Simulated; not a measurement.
# RbSbF6, settings compared

input.yaml:

```yaml
crystal:
  lattice:
    - [3.83257, 2.212733, 2.613692]
    - [-3.83257, 2.212733, 2.613692]
    - [0.0, -4.425475, 2.613692]
  atoms:
    - { symbol: Sb, position: [0.0, 0.0, 0.0] }
    - { symbol: Rb, position: [0.5, 0.5, 0.5] }
    - { symbol: F, position: [0.716, 0.789, 0.103] }
    - { symbol: F, position: [0.103, 0.716, 0.789] }
    - { symbol: F, position: [0.789, 0.103, 0.716] }
    - { symbol: F, position: [0.284, 0.211, 0.897] }
    - { symbol: F, position: [0.897, 0.284, 0.211] }
    - { symbol: F, position: [0.211, 0.897, 0.284] }
  symmetry: { tolerance: 0.0003 }
kpoints:
  mp_grid: { grid: [4, 4, 4], shift: [0, 0, 0] }
magnetization:
  spin_polarized: false
scf:
  occupations: { method: fermi_dirac }
hamiltonian:
  pseudopotentials: { kind: paw }
  xc: pbe
basis:
  ecutwfc: 420
output:
  forces: true
  stress: true
  eigenvalues: true
```

Launch command:

```bash
dft run input.yaml --threads 1 --pin off --max-ram 2560MiB --backend cpu --events-out ev --progress --plain --runs-dir out
```

Origin of the cell: a known structure type with other elements, at an estimated volume, so it need not be a known compound.

The smearing width isn't typed, so it takes its default of 0.1 eV.

Output of this run (shortened):

```
Warning: crystal.lattice misses the space group found at crystal.symmetry.tolerance 3.0e-4 in a digit that the deck types, which is why this is a warning: making the lattice exact moves one o […]
Pseudopotentials: kind: paw
Pseudopotential: Sb, paw, valence charge 15, recommended cutoff 420 eV (normal), Sb.paw
Pseudopotential: Rb, paw, valence charge 9, recommended cutoff 420 eV (normal), Rb.paw
Pseudopotential: F, paw, valence charge 7, recommended cutoff 420 eV (normal), F.paw
Functional definition: PBE
  exchange = pbe_x(kappa = kappa, mu = beta*pi^2/3)
  correlation = pbe_c(beta = beta)
Crystal: 8 atoms, lattice volume = 132.992 Å³
Basis set: ecut = 420 eV, 2589 PW (Γ), exchange–correlation on 72×72×72 points (8 copies of the dense FFT grid, shifted against one another)
Bands: 41, of which v1, the nominal top of the filled ones, is band 33 counted from 1 (32 counted from 0)
Symmetry: 6 space group operations
[… 8 lines left out …]
Initial density: superposition of atomic densities (neutral atoms: chi_scale 0, normalization atom), corrected by the library's trained network
Functional: x = pbe(κ = 0.804, μ = 0.219515), c = pbe(β = 0.066725)
SCF iter   1: F=—  HF=-14605.431428 eV  Δρ=7.30e-4  dr2=1.42e-4  defer=10
SCF iter   2: F=—  HF=-14605.433143 eV  Δρ=3.73e-4  dr2=3.74e-5  defer=14
SCF iter   3: F=—  HF=-14605.433522 eV  Δρ=6.83e-5  dr2=2.42e-6  defer=4
SCF iter   4: F=—  HF=-14605.433529 eV  Δρ=2.06e-5  dr2=4.16e-7  defer=4
SCF iter   5: F=—  HF=-14605.433529 eV  Δρ=1.27e-5  dr2=1.22e-7  defer=4
SCF iter   6: F=-14605.433529 eV  HF=-14605.433529 eV  Δρ=1.89e-6  dr2=4.51e-9
SCF 1 converged in 6 iterations: F = -14605.433529 eV  dr2 = 4.51e-9
SCF converged after 6 iterations
Free energy (F): -14605.433529 eV
Harris-Foulkes:  -14605.433529 eV  (|F-HF|=2.11e-10)
Internal energy: -14605.433529 eV  (E = F + TS)
E sigma→0 (E₀):  -14605.433529 eV
Fermi energy:    3.421312 eV
--- Per-component energies (eV) ---
  E_band       = -617.623782
  E_kinetic    = 1644.495686
  E_local      = -7063.922445  (includes V_loc(G=0)·N_el)
  E_nonlocal   = 987.712903
  E_hartree    = 2804.619968
  E_xc         = -747.115351
  E_vxc        = -846.282579  (∫ρ·V_xc dr)
  E_paw        = -8409.277586  (= ΣΔE_a)
  E_vpaw       = -948.881787  (= ΣTr[D̂ρ^β])
  E_aug_tail   = 0.012365  (compensation charges beyond the density's cutoff)
  E_ewald      = -3821.959070
  E_smearing   = -0.000000  (= −TS)
  Σ components = -14605.433529   (vs F -14605.433529, Δ=0.00e0)
--- Forces (eV/Å), atoms counted from 1 ---
  atom   1  Sb     0.000000     0.000000     0.000000
  atom   2  Rb     0.000000     0.000000    -0.000000
  atom   3  F     -0.126755    -0.570581    -0.985886
  atom   4  F      0.557516     0.175518    -0.985885
  atom   5  F     -0.430761     0.395065    -0.985885
  atom   6  F      0.126755     0.570581     0.985886
  atom   7  F     -0.557516    -0.175518     0.985885
  atom   8  F      0.430761    -0.395065     0.985885
  max |Σ_I F_I| component: 0.00e0 eV/Å
--- Stress (GPa, compression-positive) ---
        5.235139      -0.000000      -0.000000
        0.000000       5.235139      -0.000002
        0.000000      -0.000002       8.620712
  P = ⅓ Tr σ = 6.3637 GPa (63.637 kbar)
```

The same input was run again with these changes:

1. `magnetization` { spin_polarized: false } → { spin_polarized: true } (starts: ferro); `scf.eigensolver.kind` default → davidson; typed moments: Sb1 1, Rb2 2, F3 2, F4 3, F5 2, F6 1, F7 2, F8 3
2. `accuracy` default → low; `basis.ecutrho_ratio` default → 12
3. `crystal.symmetry` { tolerance: 0.0003 } → { detect: false }; `scf.algorithm` default → density_mixing
4. `magnetization` { spin_polarized: false } → default; `crystal.atoms[0].spin` default → 2.0; `scf.max_iter` default → 75; typed moments: Sb1 2

```tsv
run	end	SCF iterations	P (GPa)	max force component (eV/Å)	moment (μB)	ΔE(σ→0) (meV/atom)
base	converged	6	6.36	0.986	–	0
1	converged	15	6.36	0.986	0.00	0.00
2	converged	6	6.36	0.986	–	-0.01
3	converged	6	6.36	0.986	–	0.00
4	input refused	0	–	–	–	–
```

Energies are compared only where functional, datasets, charge and starting cell are the same.

Caveats of the base run: no spin-orbit coupling, though heavy elements are present.

Run 1: a starting moment was lost.

Time of the base run: 2 s of wall time on 1 CPU thread(s) of a shared host, from the program's own first density.
